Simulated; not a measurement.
Write a Python script for the Python package of the program (0.2.0) that makes a comparison of enthalpies under pressure of two structures of LiMg. Level of theory (first run): PBE, PAW, cutoff 500 eV, 13×13×13 k-points, cold smearing of 0.1 eV.

Script `run_transition.py`:
```python
import warnings

import dft
import numpy as np


def rocksalt(a_site, b_site, a):
    return (
        dft.Lattice.fcc(a)
        .space_group(225)
        .atom(a_site, [0, 0, 0])
        .atom(b_site, [0.5, 0.5, 0.5])
        .primitive()
    )


def zincblende(first, second, a):
    return (
        dft.Lattice.fcc(a)
        .space_group(216)
        .atom(first, [0, 0, 0])
        .atom(second, [0.25, 0.25, 0.25])
        .primitive()
    )


def compute(name, crystal, pressure=0.0):
    calc = crystal.calculation()
    calc = calc.functional("PBE")
    calc = calc.scf(tolerance=1e-09).basis(500)
    calc = calc.kpoints(spacing=0.16).occupations("cold", width=0.1)
    calc = calc.relax(force_tolerance=0.03, cell=True, pressure=pressure)
    return calc.run(threads=1)


def volume_per_atom(outcome):
    return abs(np.linalg.det(outcome.lattice.cell_ang)) / len(outcome.lattice.sites)

warnings.simplefilter("ignore", dft.DeckWarning)

phases = {}
phases["rocksalt"] = rocksalt("Li", "Mg", 5.55)
phases["zincblende"] = zincblende("Li", "Mg", 5.93)

pressures = [0, 20, 40, 60]
enthalpy, volume = {name: [] for name in phases}, {name: [] for name in phases}
for p in pressures:
    for name, crystal in phases.items():
        o = compute(name, crystal, pressure=p)
        volume[name].append(volume_per_atom(o))
        enthalpy[name].append(o.report["energy_sigma0_ev"] / len(o.lattice.sites) + p * volume[name][-1] / 160.21766)
gap = np.array(enthalpy["zincblende"]) - np.array(enthalpy["rocksalt"])
rows = [(p, va, vb, 1000 * d) for p, va, vb, d in zip(pressures, volume["rocksalt"], volume["zincblende"], gap)]
print("   P (GPa)  V rocksalt (A^3/atom)  V zincblende (A^3/atom)  H(zincblende) - H(rocksalt) (meV/atom)")
for row in rows:
    print(f"{row[0]:10d}  {row[1]:21.3f}  {row[2]:23.3f}  {row[3]:+38.1f}")
crossings = [p0 - g0 * (p1 - p0) / (g1 - g0) for p0, p1, g0, g1 in zip(pressures, pressures[1:], gap, gap[1:]) if g0 * g1 < 0]
print("crossing near", [round(float(p), 1) for p in crossings], "GPa") if crossings else print("no crossing in this range")
```

```console
$ python run_transition.py
   P (GPa)  V rocksalt (A^3/atom)  V zincblende (A^3/atom)  H(zincblende) - H(rocksalt) (meV/atom)
         0                 22.576                   33.137                                  +435.0
        20                 13.884                   16.438                                  +993.7
        40                 11.490                   12.956                                 +1234.4
        60                 10.145                   11.126                                 +1383.8
no crossing in this range
```

At a fixed pressure a relaxation lowers the enthalpy F + PV, while F alone can rise. The program warned that this SCF threshold is loose for forces or stresses. Only these two structures are compared, at zero temperature and with their symmetry kept; either may be hypothetical, and another phase may be lower than both. Differences under 10 to 15 meV an atom lie within the error of mesh and functional. The cells are prototypes set up for this calculation and needn't exist. The script silences the warnings on its input, which a real study should read. Run time: 2.5 min on 1 thread of Arm Neoverse V2, with other jobs on the host, peak memory 0.52 GiB.
